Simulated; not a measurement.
AlBAs2, ordered on the zincblende lattice with 4 atoms a cell, 4 atoms and 36 valence electrons in a cell of about 73 Å³, was run 8 times, each time on 2 threads of Arm Neoverse V1, on a shared host. The times are single readings and vary with the host's load.

| run | k mesh | irreducible k | cutoff (eV) | plane waves | bands | SCF iterations | wall time | peak host memory (GiB) |
| --- | --- | --- | --- | --- | --- | --- | --- | --- |
| relaxation, PBE | 8×8×8 | 65 | 420 | 1461 | 22 | 51 | 59 s | 0.45 |
| relaxation, r2SCAN | 8×8×8 | 65 | 500 | 1865 | 22 | 30 | 69 s | 0.6 |
| bands, PBE | 8×8×8 | 65 | 420 | 1425 | 23 | 6 | ? | ? |
| single point, r2SCAN | 8×8×8 | 65 | 500 | 1865 | 23 | 7 | ? | ? |
| single point, HSE06 | 6×6×6 | 32 | 420 | 1425 | 23 | 18 | 5.5 min | 1.8 |
| single point, PBE+SOC | 8×8×8 | 65 | 420 | 1425 | 46 | 9 | ? | ? |
| G0W0, PBE, 218 empty bands, 120 eV | 4×4×4 | 13 | 420 | 1425 | 22 | 7 | ? | ? |
| single point, PBE0 | 6×6×6 | 32 | 420 | 1425 | 23 | 19 | 6.2 min | 1.8 |

Task: Estimate the missing times and memories.

Result:
```
                               run  wall time  peak host memory (GiB)
             single point, PBE+SOC       50 s                    0.72
              single point, r2SCAN       19 s                     0.5
                        bands, PBE       11 s                    0.41
G0W0, PBE, 218 empty bands, 120 eV    3.5 min                    0.65
```

Only the levels marked +SOC include spin-orbit coupling.
